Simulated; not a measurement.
This script for a ranking of structure types by relaxed energy of YPt3 on several prototypes with the program's Python interface holds a mistake.

`prototypes_ypt3.py`
```python
'''Relaxed energies of YPt3 in several structure types.'''

import warnings

import dft as az
import numpy as np
import spglib

XC = 'lda'
K_SPACING = 0.27
OCCUPATIONS = 'gaussian'
SIGMA = 0.1


def cu3au(first, second, a):
    return (
        az.Lattice.cubic(a)
        .space_group(221)
        .atom(first, [0, 0, 0])
        .atom(second, [0, 0.5, 0.5])
    )


def fe3al(first, second, a):
    return (
        az.Lattice.fcc(a)
        .space_group(225)
        .atom(first, [0, 0, 0])
        .atom(second, [0.5, 0.5, 0.5])
        .atom(second, [0.25, 0.25, 0.25])
        .primitive()
    )


def reo3(first, second, a):
    return (
        az.Lattice.cubic(a)
        .space_group(221)
        .atom(first, [0, 0, 0])
        .atom(second, [0.5, 0, 0])
    )


def run_phase(name, crystal, relax=True):
    calc = (
        crystal.calculation()
        .functional(XC)
        .basis(16 * az.Ha)
        .kpoints(spacing=K_SPACING)
        .occupations(OCCUPATIONS, width=SIGMA)
        .pseudopotentials('gth')
        .stress()
        .band_table()
    )
    if relax:
        calc = calc.relax(force_tolerance=0.01, max_steps=30, cell=True)
    return calc.run(threads=1, pin='off')

def bulk_modulus(name, outcome, step=0.02):
    # B = -V dP/dV from the pressures of two uniformly scaled cells, atoms held at their fractions
    pressure = []
    for factor in (1 - step, 1.0, 1 + step):
        cell = az.Crystal(lattice=az.Lattice.of(outcome.lattice.cell_ang * factor ** (1 / 3)))
        for site in outcome.report['lattice']['sites']:
            cell = cell.atom(site['symbol'], site['position_frac'])
        pressure.append(np.trace(run_phase(name, cell, relax=False).report['stress_gpa']) / 3)
    slope, bend = (pressure[0] - pressure[2]) / (2 * step), abs(pressure[0] + pressure[2] - 2 * pressure[1])
    # a jump of mesh or basis between the cells shows as a kink: no modulus then
    return float(slope) if bend < 12 * step**2 * abs(slope) + 0.15 and abs(pressure[1]) < 1.5 else float('nan')

def relaxed_twice(name, crystal):
    # the second pass draws mesh and plane waves anew for the relaxed cell
    first = run_phase(name, crystal)
    again = az.Crystal(lattice=az.Lattice.of(first.lattice.cell_ang))
    for site in first.report['lattice']['sites']:
        again = again.atom(site['symbol'], site['position_frac'])
    return run_phase(name, again)


def space_group(outcome):
    sites = outcome.report['lattice']['sites']
    kinds = sorted({site['symbol'] for site in sites})
    cell = (outcome.lattice.cell_ang, [site['position_frac'] for site in sites], [kinds.index(site['symbol']) for site in sites])
    return spglib.get_spacegroup(cell, symprec=0.01)


def volume_per_atom(outcome):
    return abs(np.linalg.det(outcome.lattice.cell_ang)) / len(outcome.lattice.sites)


def pressure_gpa(outcome):
    return float(np.trace(outcome.report['stress_gpa']) / 3)

# a is a first guess in angstrom
warnings.simplefilter('ignore', az.DeckWarning)

phases = {}
phases['Cu3Au'] = cu3au('Y', 'Pt', 4.07)
phases['Fe3Al'] = fe3al('Y', 'Pt', 6.46)
phases['ReO3'] = reo3('Y', 'Pt', 4.44)

done = {}
for name, crystal in phases.items():
    done[name] = relaxed_twice(name, crystal)
    print(f'{name}: {done[name].report["energy_sigma0_ev"]:.4f} eV, {len(done[name].lattice.sites)} atoms')

energy = {name: o.report['energy_sigma0_ev'] / len(o.lattice.sites) for name, o in done.items()}
lowest = min(energy.values())
rows = [(name, len(o.lattice.sites), 1000 * (energy[name] - lowest), space_group(o), volume_per_atom(o), pressure_gpa(o), bulk_modulus(name, o)) for name, o in done.items()]
rows.sort(key=lambda row: row[2])
print('| phase | atoms | dE (meV/atom) | space group | V (A^3/atom) | P (GPa) | B (GPa) |')
print('| --- | --- | --- | --- | --- | --- | --- |')
for row in rows:
    print(f'| {row[0]} | {row[1]:d} | {row[2]:.1f} | {row[3]} | {row[4]:.3f} | {row[5]:.2f} | {row[6]:.0f} |')
print('lowest in energy:', rows[0][0])
```

Running `python prototypes_ypt3.py` prints:
```text
Traceback (most recent call last):
  File "prototypes_ypt3.py", line 104, in <module>
    done[name] = relaxed_twice(name, crystal)
                 ~~~~~~~~~~~~~^^^^^^^^^^^^^^^
  File "prototypes_ypt3.py", line 73, in relaxed_twice
    first = run_phase(name, crystal)
  File "prototypes_ypt3.py", line 51, in run_phase
    .pseudopotentials('gth')
     ~~~~~~~~~~~~~~~~^^^^^^^
  ...
dft.errors.InputError: .pseudopotentials('gth'): not one of nc, nc_fr, paw, paw_fr, all_electron  [hamiltonian.pseudopotentials.kind]
```
(Library frames cut from the traceback.)

What is wrong, and how is it mended?

The fault: that kind of potential isn't served. The correction:

Script `prototypes_ypt3.py`:
```python
'''Relaxed energies of YPt3 in several structure types.'''

import warnings

import dft as az
import numpy as np
import spglib

XC = 'lda'
K_SPACING = 0.27
OCCUPATIONS = 'gaussian'
SIGMA = 0.1


def cu3au(first, second, a):
    return (
        az.Lattice.cubic(a)
        .space_group(221)
        .atom(first, [0, 0, 0])
        .atom(second, [0, 0.5, 0.5])
    )


def fe3al(first, second, a):
    return (
        az.Lattice.fcc(a)
        .space_group(225)
        .atom(first, [0, 0, 0])
        .atom(second, [0.5, 0.5, 0.5])
        .atom(second, [0.25, 0.25, 0.25])
        .primitive()
    )


def reo3(first, second, a):
    return (
        az.Lattice.cubic(a)
        .space_group(221)
        .atom(first, [0, 0, 0])
        .atom(second, [0.5, 0, 0])
    )


def run_phase(name, crystal, relax=True):
    calc = (
        crystal.calculation()
        .functional(XC)
        .basis(16 * az.Ha)
        .kpoints(spacing=K_SPACING)
        .occupations(OCCUPATIONS, width=SIGMA)
        .stress()
        .band_table()
    )
    if relax:
        calc = calc.relax(force_tolerance=0.01, max_steps=30, cell=True)
    return calc.run(threads=1, pin='off')

def bulk_modulus(name, outcome, step=0.02):
    # B = -V dP/dV from the pressures of two uniformly scaled cells, atoms held at their fractions
    pressure = []
    for factor in (1 - step, 1.0, 1 + step):
        cell = az.Crystal(lattice=az.Lattice.of(outcome.lattice.cell_ang * factor ** (1 / 3)))
        for site in outcome.report['lattice']['sites']:
            cell = cell.atom(site['symbol'], site['position_frac'])
        pressure.append(np.trace(run_phase(name, cell, relax=False).report['stress_gpa']) / 3)
    slope, bend = (pressure[0] - pressure[2]) / (2 * step), abs(pressure[0] + pressure[2] - 2 * pressure[1])
    # a jump of mesh or basis between the cells shows as a kink: no modulus then
    return float(slope) if bend < 12 * step**2 * abs(slope) + 0.15 and abs(pressure[1]) < 1.5 else float('nan')

def relaxed_twice(name, crystal):
    # the second pass draws mesh and plane waves anew for the relaxed cell
    first = run_phase(name, crystal)
    again = az.Crystal(lattice=az.Lattice.of(first.lattice.cell_ang))
    for site in first.report['lattice']['sites']:
        again = again.atom(site['symbol'], site['position_frac'])
    return run_phase(name, again)


def space_group(outcome):
    sites = outcome.report['lattice']['sites']
    kinds = sorted({site['symbol'] for site in sites})
    cell = (outcome.lattice.cell_ang, [site['position_frac'] for site in sites], [kinds.index(site['symbol']) for site in sites])
    return spglib.get_spacegroup(cell, symprec=0.01)


def volume_per_atom(outcome):
    return abs(np.linalg.det(outcome.lattice.cell_ang)) / len(outcome.lattice.sites)


def pressure_gpa(outcome):
    return float(np.trace(outcome.report['stress_gpa']) / 3)

# a is a first guess in angstrom
warnings.simplefilter('ignore', az.DeckWarning)

phases = {}
phases['Cu3Au'] = cu3au('Y', 'Pt', 4.07)
phases['Fe3Al'] = fe3al('Y', 'Pt', 6.46)
phases['ReO3'] = reo3('Y', 'Pt', 4.44)

done = {}
for name, crystal in phases.items():
    done[name] = relaxed_twice(name, crystal)
    print(f'{name}: {done[name].report["energy_sigma0_ev"]:.4f} eV, {len(done[name].lattice.sites)} atoms')

energy = {name: o.report['energy_sigma0_ev'] / len(o.lattice.sites) for name, o in done.items()}
lowest = min(energy.values())
rows = [(name, len(o.lattice.sites), 1000 * (energy[name] - lowest), space_group(o), volume_per_atom(o), pressure_gpa(o), bulk_modulus(name, o)) for name, o in done.items()]
rows.sort(key=lambda row: row[2])
print('| phase | atoms | dE (meV/atom) | space group | V (A^3/atom) | P (GPa) | B (GPa) |')
print('| --- | --- | --- | --- | --- | --- | --- |')
for row in rows:
    print(f'| {row[0]} | {row[1]:d} | {row[2]:.1f} | {row[3]} | {row[4]:.3f} | {row[5]:.2f} | {row[6]:.0f} |')
print('lowest in energy:', rows[0][0])
```

After the fix:

`python prototypes_ypt3.py` gives:
```text
Cu3Au: -40484.6426 eV, 4 atoms
Fe3Al: -40483.1622 eV, 4 atoms
ReO3: -40473.8031 eV, 4 atoms
| phase | atoms | dE (meV/atom) | space group | V (A^3/atom) | P (GPa) | B (GPa) |
| --- | --- | --- | --- | --- | --- | --- |
| Cu3Au | 4 | 0.0 | Pm-3m (221) | 16.388 | -0.01 | 214 |
| Fe3Al | 4 | 370.1 | Fm-3m (225) | 17.034 | -0.00 | 191 |
| ReO3 | 4 | 2709.9 | Pm-3m (221) | 31.881 | -0.04 | 50 |
lowest in energy: Cu3Au
```

Reading the output:
- Total energies depend on the potentials; only differences at equal settings carry meaning.
- No spin polarisation was allowed.
- Pressure is positive in compression.
- Spin-orbit coupling, which matters for elements this heavy, is left out.
- The cells are built on prototypes, so most aren't the phase found in nature. Rows bear the name of their start, and a relaxation keeps or raises the symmetry. Differences under about 40 meV an atom lie within the error of mesh and functional.
- Wall time of the script: 2.1 min on 1 thread of Arm Neoverse V1, with other jobs on the host, peak memory 0.49 GiB.

(Lines on the test bed's own set-up are left out of the output.)
